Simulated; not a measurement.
# LaP (rocksalt): exact exchange against the cheap answer

How far do hybrid functionals move LaP (rocksalt) from its cheap description, and at what price?

Method: DFT at several levels, plane waves, PAW.

## Step 1: Starting point

The structure is cubic, space group Fm-3m (No. 225). The conventional cell has a = 6.025 Å, b = 6.025 Å, c = 6.025 Å, α = 90.00°, β = 90.00°, γ = 90.00°. Around La (site symmetry m-3m) lie 6 P at 3.01 Å. Around P (site symmetry m-3m) lie 6 La at 3.01 Å.

Structure file:

```cif
data_structure
_symmetry_space_group_name_H-M 'P 1'
_symmetry_Int_Tables_number 1
_cell_length_a 4.2603
_cell_length_b 4.2603
_cell_length_c 4.2603
_cell_angle_alpha 60.000
_cell_angle_beta 60.000
_cell_angle_gamma 60.000
_cell_volume 54.68
loop_
_atom_site_label
_atom_site_type_symbol
_atom_site_fract_x
_atom_site_fract_y
_atom_site_fract_z
_atom_site_occupancy
La1 La 0.50000 0.50000 0.50000 1
P1 P 0.00000 0.00000 0.00000 1
```

An earlier run on this cell at PBE gave 1.07 GPa at 27.339 Å³/atom (8×8×8 mesh), no gap.

The cell stays fixed from here on.

Levels to run, all on a 6×6×6 mesh: PBE; HSE06 form (fraction 0.3); HSE06; PBE0 + D4. Hardware: 4 threads of Arm Neoverse N1, shared host.

## Step 2: PBE

Contents of input.yaml:

```yaml
crystal:
  lattice:
    - [0.0, 3.0124996987, 3.0124996987]
    - [3.0124996987, 0.0, 3.0124996987]
    - [3.0124996987, 3.0124996987, 0.0]
  atoms:
    - { symbol: La, position: [0.5, 0.5, 0.5] }
    - { symbol: P, position: [0.0, 0.0, 0.0] }
basis:
  ecutwfc: 420
  ecutrho_ratio: 4
kpoints:
  mp_grid: { grid: [6, 6, 6] }
hamiltonian:
  xc: pbe
scf:
  occupations: { method: gaussian, width: 0.05 }
output:
  forces: true
  stress: true
  eigenvalues: true
  populations: true
  hubbard: { sites: [{ species: La, l: f }] }
  write_density: true
  write_potential: true
  elf: true
  volumetric_format: npy
```

Started as:

```
dft run input.yaml --threads 4 --pin off --max-ram 6144MiB --backend cpu --events-out ev --progress --plain --runs-dir out
```

What it wrote, cut to the lines that bear on the results:

```text
Warning: RAYON_NUM_THREADS=4 ignored (pool sized by the plan → 4); use --threads N
La: projections on atomic orbitals take those of the free atom [Kr 4d10] 4f0 5s2 5p6 5d1 6s2, of charge +0.00 (hamiltonian.pseudopotentials.projection_atoms); the dataset's partial waves leave at most 1.9e-5 of an orbital's norm unspanned inside its sphere
[...]
Pseudopotentials: kind: paw
Pseudopotential: La, paw, valence charge 11, recommended cutoff 420 eV (normal), La.paw
Pseudopotential: P, paw, valence charge 5, recommended cutoff 420 eV (normal), P.paw
Functional definition: PBE
[...]
Crystal: 2 atoms, lattice volume = 54.678 Å³
[...]
        0.000000       1.085704       0.000000
        0.000000      -0.000000       1.085704
  P = ⅓ Tr σ = 1.0857 GPa (10.857 kbar)
--- Band table (eV; the first three rows and the last of 16) ---
  k-point 0: bands = ["-22.7717", "-6.2926", "-6.2926", "-6.2926", "-0.1889", "9.0646", "9.0646", "9.0646", "10.7742", "10.7742", "10.7742", "11.5936"]
[...]
--- Löwdin populations: 2 sites ---
  site symbol       q [e]
     0     La     10.5860
     1      P      5.3855
  spilling = 0.001782 (of n_electrons = 16.000000)
--- Occupation matrices: 1 shell (Löwdin-built; ε = 2.00e-2, provisional) ---
  La0 f_4F: site group Oh (m-3m)
  La0 f_4F -      Tr n = 0.0963  λ = 0.001 0.009 0.009 0.009 0.022 0.022 0.022  [7× z3 0.14 (T1u 0.43) T1u(0.43)]
  Tr n, λ and their labels are of the run-group-symmetrised matrices; stabiliser: 96 of 96 elements of G0×{1,Θ} (closed), max defect 1.0e-16 at τ = 4.2e-3
```

Run time: 0.86 s. Hardware: 4 threads of Arm Neoverse N1, shared host; peak memory 0.33 GiB.

Read off: volume 27.339 Å³/atom, pressure 1.09 GPa, no gap.

Axes a, b and c in the maps are those of this run's conventional cell (a, b, c = 6.025, 6.025, 6.025 Å).

Density in a lattice plane of the grid's cell (edges 6.02 and 6.02 Å, at 0.000 of the third edge), which holds La and P.

Ten even steps from ' ' (0.03 e/Å³) to '@' (1.64 e/Å³):
```
..::----::......==##@@@@%%@@@@##==......::----::
--==--::....  ..::++%%@@@@@@%%++::..  ....::--==
----::....      ..::==++**++==::..      ....::--
......              ..::::::..              ....
....                  ......                  ..
::::..              ..........              ..::
**++==::..      ....::------::....      ..::==++
@@@@%%++::..  ....::--==--==--::....  ..::++%%@@
%%@@@@##==......::----::..::----::......==##@@@@
%%%%@@%%==::....::==--..  ..--==::....::==%%@@%%
%%@@@@##==......::----::..::----::......==##@@@@
@@@@%%++::..  ....::--==--==--::....  ..::++%%@@
**++==::..      ....::------::....      ..::==++
::::..              ..........              ..::
....                  ......                  ..
......              ..::::::..              ....
----::....      ..::==++**++==::..      ....::--
--==--::....  ..::++%%@@@@@@%%++::..  ....::--==
..::----::......==##@@@@%%@@@@##==......::----::
  ..--==::....::==%%@@%%%%%%@@%%==::....::==--..
```
Columns run along the first of these edges and rows up along the second, over one cell in 24 and 20 even steps from the bottom left corner. Atoms in the plane (fractional): La at (0.00, 0.50), La at (0.50, 0.00), P at (0.00, 0.00), P at (0.50, 0.50).

ELF in the same plane.

Ten even steps from '0' (0.02) to '9' (0.84):
```
016996238984148983269961
789996225999899962269998
999985102589998520158999
777653100134543100135677
222211111222222211111222
543100135677777653100134
998520158999999985102589
899952269998789996226999
148983269961016996238984
006984269940004996248960
148983269961016996238984
899962269998789996225999
998520158999999985102589
543100135677777653100134
222211111222222211111222
777653100134543100135677
999985102589998520158999
789996226999899952269998
016996238984148983269961
004996248960006984269940
```
Columns run along the first of these edges and rows up along the second, over one cell in 24 and 20 even steps from the bottom left corner. Atoms in the plane (fractional): La at (0.00, 0.50), La at (0.50, 0.00), P at (0.00, 0.00), P at (0.50, 0.50).

Both are smooth fields of the valence electrons: close to the nuclei they are not physical.

Outside the cores ELF peaks at 0.84 in the shell around P, 0.9 Å from P.

## Step 3: HSE06 form (fraction 0.3)

input.yaml: that of step 2 with these lines changed.

```diff
@@ -14,5 +14,6 @@
 hamiltonian:
-  xc: pbe
+  xc: { preset: hse06, exx: { coeff: 0.3, omega: 0.20787 } }
 scf:
   occupations: { method: gaussian, width: 0.05 }
+  n_extra_bands: 9
 output:
@@ -23,2 +24,3 @@
   hubbard: { sites: [{ species: La, l: f }] }
+  dos: { projected: true, de: 0.02 }
   write_density: true
```

Started as:

```
dft run input.yaml --threads 4 --pin off --max-ram 6144MiB --backend cpu --events-out ev --progress --plain --runs-dir out
```

What it wrote, cut to the lines that bear on the results:

```text
Warning: output.stress: scf.convergence.dr2_threshold = 1e-7 eV (the SCF's general default) is looser than the 2e-10 eV advised for a printed stress (1e-10 eV for each atom of the cell: 2). What an SCF threshold leaves in a stress goes as its square root, and in the free energy as the [...]
Warning: output.stress: scf.exx.energy_threshold = 1e-6 eV is looser than the 2e-8 eV advised for a stress under a hybrid functional (1e-8 eV for each atom of the cell: 2). Every SCF of the exchange loop can meet its threshold on dr2 while the loop round them stops early: no threshold on [...]
Warning: RAYON_NUM_THREADS=4 ignored (pool sized by the plan → 4); use --threads N
[...]
       -0.000000       0.000000       0.984176
  P = ⅓ Tr σ = 0.9842 GPa (9.842 kbar)
--- Band table (eV; the first three rows and the last of 16) ---
  k-point 0: bands = ["-26.1393", "-8.2890", "-8.2890", "-8.2890", "-1.9000", "8.8696", "8.8696", "8.8696", "11.1542", "11.1542", "11.1542", "11.9616", "11.9616", "13.7650", "13.7866", "14.8324", "14.8324"]
[...]
--- Löwdin populations: 2 sites ---
  site symbol       q [e]
     0     La     10.4471
     1      P      5.5177
  spilling = 0.002196 (of n_electrons = 16.000000)
--- Occupation matrices: 1 shell (Löwdin-built; ε = 2.00e-2, provisional) ---
  La0 f_4F: site group Oh (m-3m)
  La0 f_4F -      Tr n = 0.0640  λ = 0.001 0.006 0.006 0.006 0.015 0.015 0.015  [7× z3 0.14 (T1u 0.43) T1u(0.43)]
  Tr n, λ and their labels are of the run-group-symmetrised matrices; stabiliser: 96 of 96 elements of G0×{1,Θ} (closed), max defect 7.0e-17 at τ = 4.2e-3
```

Wall time 28 s (4 threads of Arm Neoverse N1, shared host); peak memory 1.6 GiB.

Result: volume 27.339 Å³/atom, pressure 0.98 GPa, gap on the mesh 0.17 eV.

Counts of states by energy window, in eV from the valence-band top:

```
from  to  total  P 3p  La 5d  La 4f
  -7  -6   0.00  0.00   0.00   0.00
  -6  -5   0.00  0.00   0.00   0.00
  -5  -4   0.00  0.00   0.00   0.00
  -4  -3   0.47  0.26   0.12   0.00
  -3  -2   1.54  0.94   0.37   0.02
  -2  -1   3.44  2.25   0.97   0.06
  -1   0   0.56  0.41   0.10   0.03
   0   1   0.07  0.00   0.06   0.00
   1   2   0.45  0.05   0.34   0.03
   2   3   1.10  0.11   0.75   0.14
   3   4   1.29  0.07   0.84   0.24
```

Below -7 eV the file holds 1.6 more states, down to its end at -10 eV.

The projection uses the shells of the potentials' files: it has no valence p orbitals on La, so such weight is missing from the shares.

Axes a, b and c in the maps are those of this run's conventional cell (a, b, c = 6.025, 6.025, 6.025 Å).

Density in a lattice plane of the grid's cell (edges 6.02 and 6.02 Å, at 0.000 of the third edge), which holds La and P.

Ten even steps from ' ' (0.03 e/Å³) to '@' (1.64 e/Å³):
```
..::----::......==##@@@@%%@@@@##==......::----::
--==--::....  ..::++%%@@@@@@%%++::..  ....::--==
----::....      ..::==++**++==::..      ....::--
........            ..::::::..            ......
....                  ......                  ..
::::..            ..............            ..::
**++==::..      ....::------::....      ..::==++
@@@@%%++::..  ....::--==--==--::....  ..::++%%@@
%%@@@@##==......::----::..::----::......==##@@@@
##%%@@%%==::....::==--      --==::....::==%%@@%%
%%@@@@##==......::----::..::----::......==##@@@@
@@@@%%++::..  ....::--==--==--::....  ..::++%%@@
**++==::..      ....::------::....      ..::==++
::::..            ..............            ..::
....                  ......                  ..
........            ..::::::..            ......
----::....      ..::==++**++==::..      ....::--
--==--::....  ..::++%%@@@@@@%%++::..  ....::--==
..::----::......==##@@@@%%@@@@##==......::----::
    --==::....::==%%@@%%##%%@@%%==::....::==--  
```
Columns run along the first of these edges and rows up along the second, over one cell in 24 and 20 even steps from the bottom left corner. Atoms in the plane (fractional): La at (0.00, 0.50), La at (0.50, 0.00), P at (0.00, 0.00), P at (0.50, 0.50).

ELF in the same plane.

Ten even steps from '0' (0.01) to '9' (0.85):
```
016996238984148983269961
689996225999899952269998
999985102589998520158999
777753100134543100135777
222211111222222211111222
543100135777777753100134
998520158999999985102589
899952269998689996225999
148983269961016996238984
016984279940004997248961
148983269961016996238984
899952269998689996225999
998520158999999985102589
543100135777777753100134
222211111222222211111222
777753100134543100135777
999985102589998520158999
689996225999899952269998
016996238984148983269961
004997248961016984279940
```
Columns run along the first of these edges and rows up along the second, over one cell in 24 and 20 even steps from the bottom left corner. Atoms in the plane (fractional): La at (0.00, 0.50), La at (0.50, 0.00), P at (0.00, 0.00), P at (0.50, 0.50).

Both are smooth fields of the valence electrons: close to the nuclei they are not physical.

Maxima of ELF outside the ion cores: 0.84 in the shell around P, 1.0 Å from P.

(Part 1 of 3 ends here.)
